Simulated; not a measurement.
The following input was run with an electronic-structure code.

```yaml
crystal:
  lattice:
    - [3.6151104583, 0.0, 0.0]
    - [-1.8075552291, 3.0693897003, 0.0]
    - [0.0, 0.0, 32.0]
  atoms:
    - { symbol: In, position: [0.3333333333, 0.6666666667, 0.5125078343] }
    - { symbol: "N", position: [0.6666666667, 0.3333333333, 0.4876615734] }
    - { symbol: H, position: [0.3333333333, 0.6666666667, 0.5663909927] }
    - { symbol: H, position: [0.6666666667, 0.3333333333, 0.4556270996] }
  periodic: [true, true, false]
basis:
  ecutwfc: 420
kpoints:
  mp_grid: { grid: [9, 9, 1] }
  band_path:
    path:
      - [0, 0, 0]
      - [0.5, 0, 0]
      - [0.333333333333, 0.333333333333, 0]
      - [0, 0, 0]
    npoints: 8
hamiltonian:
  xc: pbe
  dispersion: d3bj
scf:
  occupations: { method: gaussian, width: 0.02 }
output:
  forces: true
  stress: true
  eigenvalues: true
relax:
  adjacent_minimum: "off"
  f_tol: 0.01
  max_steps: 40
```

It can be run as
```bash
dft run input.yaml --threads 1 --pin off --backend cpu --events-out ev --progress --plain --runs-dir out  # memory cap (--max-ram) not shown
```

All numbers below come from an electronic-structure code, DFT PBE+D3(BJ), scalar-relativistic, plane waves, PAW.

From the run's log, abridged:

```
Warning: output.stress: scf.convergence.dr2_threshold = 1e-7 eV (the SCF's general default) is looser than the 4e-10 eV advised for a printed stress (1e-10 eV for each atom of the cell: 4). ...
Pseudopotentials: kind: paw
Pseudopotential: In, paw, valence charge 13, recommended cutoff 420 eV (normal)
Pseudopotential: N, paw, valence charge 5, recommended cutoff 420 eV (normal)
Pseudopotential: H, paw, valence charge 1, recommended cutoff 420 eV (normal)
Functional definition: PBE
Crystal: 4 atoms, lattice volume = 355.078 Å³
Basis set: ecut = 420 eV, 6855 PW (Γ), exchange–correlation on 50×48×432 points (8 copies of the dense FFT grid, shifted against one another)
Bands: 14, of which v1, the nominal top of the filled ones, is band 10 counted from 1 (9 counted from 0)
Symmetry: 2 space group operations
Space group: Cm (ITA 8), of the structure as read, at distance tolerance 7.1e-5 Å
k-points: 25 of 81 (time reversal used)
Initial density: superposition of atomic densities (neutral atoms: chi_scale 0, normalization atom), corrected by the library's trained network
Initial wavefunctions: pseudopotential atomic-orbital guess
Functional: x = pbe(κ = 0.804, μ = 0.21951497), c = pbe(β = 0.06672455)
SCF iter   1: F=—  HF=-6013.748200 eV  |F-HF|=—  |Δ(HF+E_count)|=         —  Δρ=1.02e-3  dr2=4.70e-3  ethr=1.77e-3  ⟨swp⟩=11.0  Hψ=3031  notcnv=0
SCF iter   2: F=—  HF=-6013.749367 eV  |F-HF|=—  |Δ(HF+E_count)|=   1.17e-3  Δρ=6.01e-4  dr2=1.91e-3  ethr=2.35e-5  ⟨swp⟩=4.0  Hψ=1126  notcnv=0
SCF iter   3: F=—  HF=-6013.749947 eV  |F-HF|=—  |Δ(HF+E_count)|=   5.80e-4  Δρ=4.38e-4  dr2=1.74e-3  ethr=9.56e-6  ⟨swp⟩=3.8  Hψ=820  notcnv=0
SCF iter   4: F=—  HF=-6013.749747 eV  |F-HF|=—  |Δ(HF+E_count)|=   2.00e-4  Δρ=6.39e-5  dr2=1.66e-5  ethr=8.69e-6  ⟨swp⟩=3.6  Hψ=723  notcnv=0
SCF iter   5: F=—  HF=-6013.749781 eV  |F-HF|=—  |Δ(HF+E_count)|=   3.46e-5  Δρ=2.52e-5  dr2=2.88e-6  ethr=8.30e-8  ⟨swp⟩=3.4  Hψ=927  notcnv=0
SCF iter   6: F=-6013.749782 eV  HF=-6013.749782 eV  |F-HF|=1.97e-7  |Δ(HF+E_count)|=   3.55e-7  Δρ=7.99e-6  dr2=2.65e-7  ethr=1.25e-8  ⟨swp⟩=12.1  Hψ=2114  notcnv=0
SCF iter   7: F=-6013.749782 eV  HF=-6013.749782 eV  |F-HF|=2.12e-8  |Δ(HF+E_count)|=   2.66e-7  Δρ=3.08e-6  dr2=2.10e-8  ethr=1.32e-9  ⟨swp⟩=5.5  Hψ=1593  notcnv=0
SCF 1 converged in 7 iterations: F = -6013.749782 eV  dr2 = 2.10e-8
relax step   1: F+E_penalty+E_count = -6013.74978209 eV  Δ(F+E_penalty+E_count) = +0.000e0 eV  max|allowed force component| = 1.657e-1 eV/Å  Δτ_max = 0.0000 Å  (7 SCF iters, dr2 threshold 2.50e-6 eV, accepted)
Initial density: handed on by an earlier stage of this run
Initial wavefunctions: those handed on with the density
SCF iter   1: F=—  HF=-6013.753032 eV  |F-HF|=—  |Δ(HF+E_count)|=         —  Δρ=1.23e-3  dr2=7.12e-3  ethr=3.74e-5  ⟨swp⟩=2.9  Hψ=1632  notcnv=0
SCF iter   2: F=—  HF=-6013.752186 eV  |F-HF|=—  |Δ(HF+E_count)|=   8.46e-4  Δρ=6.58e-4  dr2=4.04e-3  ethr=3.56e-5  ⟨swp⟩=4.2  Hψ=891  notcnv=0
SCF iter   3: F=—  HF=-6013.751340 eV  |F-HF|=—  |Δ(HF+E_count)|=   8.46e-4  Δρ=3.94e-4  dr2=3.84e-4  ethr=2.02e-5  ⟨swp⟩=4.5  Hψ=848  notcnv=0
SCF iter   4: F=—  HF=-6013.751363 eV  |F-HF|=—  |Δ(HF+E_count)|=   2.30e-5  Δρ=1.93e-4  dr2=9.07e-5  ethr=1.92e-6  ⟨swp⟩=2.8  Hψ=689  notcnv=0
SCF iter   5: F=—  HF=-6013.751352 eV  |F-HF|=—  |Δ(HF+E_count)|=   1.04e-5  Δρ=4.28e-5  dr2=2.40e-6  ethr=4.54e-7  ⟨swp⟩=2.4  Hψ=536  notcnv=0
SCF iter   6: F=-6013.751354 eV  HF=-6013.751354 eV  |F-HF|=1.27e-7  |Δ(HF+E_count)|=   1.31e-6  Δρ=1.08e-5  dr2=2.07e-7  ethr=8.58e-9  ⟨swp⟩=11.3  Hψ=2231  notcnv=0
SCF iter   7: F=-6013.751354 eV  HF=-6013.751354 eV  |F-HF|=1.25e-8  |Δ(HF+E_count)|=   1.40e-7  Δρ=2.36e-6  dr2=9.99e-9  ethr=1.03e-9  ⟨swp⟩=4.4  Hψ=1484  notcnv=0
SCF iter   8: F=-6013.751354 eV  HF=-6013.751354 eV  |F-HF|=1.20e-10  |Δ(HF+E_count)|=   1.39e-8  Δρ=3.66e-7  dr2=3.14e-10  ethr=4.99e-11  ⟨swp⟩=2.0  Hψ=1185  notcnv=0
SCF 2 converged in 8 iterations: F = -6013.751354 eV  dr2 = 3.14e-10
relax step   2: F+E_penalty+E_count = -6013.75135368 eV  Δ(F+E_penalty+E_count) = -1.572e-3 eV  max|allowed force component| = 1.132e-1 eV/Å  Δτ_max = 0.0282 Å  (8 SCF iters, dr2 threshold 1.72e-6 eV, accepted)
SCF iter   1: F=—  HF=-6013.752273 eV  |F-HF|=—  |Δ(HF+E_count)|=         —  Δρ=4.09e-4  dr2=8.85e-4  ethr=2.96e-5  ⟨swp⟩=3.7  Hψ=1217  notcnv=0
SCF iter   2: F=—  HF=-6013.752188 eV  |F-HF|=—  |Δ(HF+E_count)|=   8.43e-5  Δρ=2.19e-4  dr2=5.62e-4  ethr=4.43e-6  ⟨swp⟩=3.0  Hψ=918  notcnv=0
SCF iter   3: F=—  HF=-6013.752130 eV  |F-HF|=—  |Δ(HF+E_count)|=   5.80e-5  Δρ=1.29e-4  dr2=3.48e-5  ethr=2.81e-6  ⟨swp⟩=3.4  Hψ=754  notcnv=0
SCF iter   4: F=—  HF=-6013.752128 eV  |F-HF|=—  |Δ(HF+E_count)|=   2.19e-6  Δρ=6.50e-5  dr2=1.12e-5  ethr=1.74e-7  ⟨swp⟩=2.7  Hψ=639  notcnv=0
SCF iter   5: F=-6013.752127 eV  HF=-6013.752127 eV  |F-HF|=6.14e-8  |Δ(HF+E_count)|=   1.24e-6  Δρ=1.05e-5  dr2=2.12e-7  ethr=4.01e-9  ⟨swp⟩=9.0  Hψ=2352  notcnv=0
SCF iter   6: F=-6013.752127 eV  HF=-6013.752127 eV  |F-HF|=1.40e-8  |Δ(HF+E_count)|=   9.61e-8  Δρ=2.76e-6  dr2=1.58e-8  ethr=1.06e-9  ⟨swp⟩=4.4  Hψ=1505  notcnv=0
SCF 3 converged in 6 iterations: F = -6013.752127 eV  dr2 = 1.58e-8
relax step   3: F+E_penalty+E_count = -6013.75212705 eV  Δ(F+E_penalty+E_count) = -7.734e-4 eV  max|allowed force component| = 3.270e-2 eV/Å  Δτ_max = 0.0068 Å  (6 SCF iters, dr2 threshold 8.01e-7 eV, accepted)
SCF iter   1: F=—  HF=-6013.752158 eV  |F-HF|=—  |Δ(HF+E_count)|=         —  Δρ=1.58e-4  dr2=9.13e-5  ethr=1.20e-5  ⟨swp⟩=2.1  Hψ=925  notcnv=0
SCF iter   2: F=—  HF=-6013.752197 eV  |F-HF|=—  |Δ(HF+E_count)|=   3.95e-5  Δρ=7.03e-5  dr2=1.65e-5  ethr=4.57e-7  ⟨swp⟩=2.8  Hψ=858  notcnv=0
SCF iter   3: F=—  HF=-6013.752196 eV  |F-HF|=—  |Δ(HF+E_count)|=   1.04e-6  Δρ=3.42e-5  dr2=1.06e-5  ethr=8.26e-8  ⟨swp⟩=2.5  Hψ=611  notcnv=0
SCF iter   4: F=—  HF=-6013.752194 eV  |F-HF|=—  |Δ(HF+E_count)|=   2.05e-6  Δρ=1.57e-5  dr2=7.69e-7  ethr=5.31e-8  ⟨swp⟩=3.6  Hψ=723  notcnv=0
SCF iter   5: F=—  HF=-6013.752194 eV  |F-HF|=—  |Δ(HF+E_count)|=   5.87e-8  Δρ=6.95e-6  dr2=1.22e-7  ethr=3.84e-9  ⟨swp⟩=2.7  Hψ=649  notcnv=0
SCF iter   6: F=-6013.752194 eV  HF=-6013.752194 eV  |F-HF|=5.07e-9  |Δ(HF+E_count)|=   2.76e-9  Δρ=1.63e-6  dr2=3.76e-9  ethr=5.00e-10  ⟨swp⟩=8.6  Hψ=1816  notcnv=0
SCF 4 converged in 6 iterations: F = -6013.752194 eV  dr2 = 3.76e-9
relax step   4: F+E_penalty+E_count = -6013.75219413 eV  Δ(F+E_penalty+E_count) = -6.708e-5 eV  max|allowed force component| = 4.024e-3 eV/Å  Δτ_max = 0.0047 Å  (6 SCF iters, accepted)
SCF converged after 6 iterations
Free energy (F): -6013.752194 eV
Harris-Foulkes:  -6013.752194 eV  (|F-HF|=5.07e-9)
Internal energy: -6013.752194 eV  (E = F + TS)
E sigma→0 (E₀):  -6013.752194 eV
Fermi energy:    -4.589267 eV
--- Per-component energies (eV) ---
  E_band       = -286.880590
  E_kinetic    = 399.812373
  E_local      = -24577.536702  (includes V_loc(G=0)·N_el)
  E_nonlocal   = 417.043577
  E_hartree    = 11998.629433
  E_xc         = -291.539915
  E_vxc        = -196.523074  (∫ρ·V_xc dr)
  E_paw        = -4285.327424  (= ΣΔE_a)
  E_vpaw       = -326.931560  (= ΣTr[D̂ρ^β])
  E_aug_tail   = -0.002344  (compensation charges beyond the density's cutoff)
  E_ewald      = 10325.453583
  E_disp       = -0.284775  (pairwise vdW)
  E_smearing   =  0.000000  (= −TS)
--- Forces (eV/Å), atoms counted from 1 ---
  atom   1  In     0.00000000    -0.00403142    -0.00039739
  atom   2  N      0.00000000     0.00186529    -0.00269818
  atom   3  H      0.00000000     0.00114786     0.00012162
  atom   4  H      0.00000000     0.00098739     0.00298164
--- 2D stress c σ (N/m, compression-positive) ---
       -0.996627       0.000000       0.000000
        0.000000      -0.428778       0.000000
        0.000000       0.000000       0.000000
  P = ½ c Tr σ = -0.7127 N/m
--- Band table (eV; the first three rows and the last of 25) ---
  k-point 0: bands = ["-20.1909", "-18.3281", "-18.3091", "-18.2256", "-18.0465", "-18.0422", "-11.5817", "-7.3793", "-5.7720", "-5.6851", "-3.4934", "-1.5961 (-1.5989°)", "-0.9672", "-0.0820"]
  k-point 1: bands = ["-20.1884", "-18.3187", "-18.3020", "-18.1725", "-18.0440", "-18.0137", "-11.5011", "-7.3884", "-6.2292", "-5.9007", "-2.9697 (-2.9697°)", "-1.3803 (-1.3834°)", "-0.7741", "0.0959"]
  k-point 2: bands = ["-20.1905", "-18.2975", "-18.2387", "-18.1506", "-18.0447", "-17.8388", "-11.2723", "-7.8139", "-6.7575", "-6.2143", "-2.1280 (-2.1279°)", "-0.7929 (-0.7954°)", "-0.2084", "0.6079"]
  k-point 24: bands = ["-20.2072", "-18.2567", "-18.1764", "-18.1424", "-18.0523", "-17.4362", "-10.7651", "-9.0212", "-7.2720", "-6.5539", "-0.6774 (-0.6773°)", "0.2007 (0.2007°)", "0.7117", "1.1683"]
  ° read free of the cell's end (the report's vacuum.weakly_bound_levels)
--- Relaxed structure (4 steps of the walk, 4 accepted, 0 SCFs on fresh bases) ---
  F+E_penalty+E_count = -6013.75219413 eV   max|allowed force component| = 4.024e-3 eV/Å
  cell:  # Å, volume = 355.0778 Å³
    - [3.6151104583, 0.0, 0.0]
    - [-1.80755522, 3.06938970, 0.0]
    - [0.0, 0.0, 32.0]
  atoms:
    - { symbol: In, position: [0.33366374, 0.66732748, 0.51226019] }
    - { symbol: N, position: [0.66927710, 0.33855420, 0.48790795] }
    - { symbol: H, position: [0.32843028, 0.65686057, 0.56616955] }
    - { symbol: H, position: [0.66862886, 0.33725773, 0.45584978] }
```

The relaxation met its thresholds.

The PBE+D3(BJ) relaxation behind this (4 atoms in its input) needed 53 s of wall time on one thread (processor not recorded). The program was a development build.
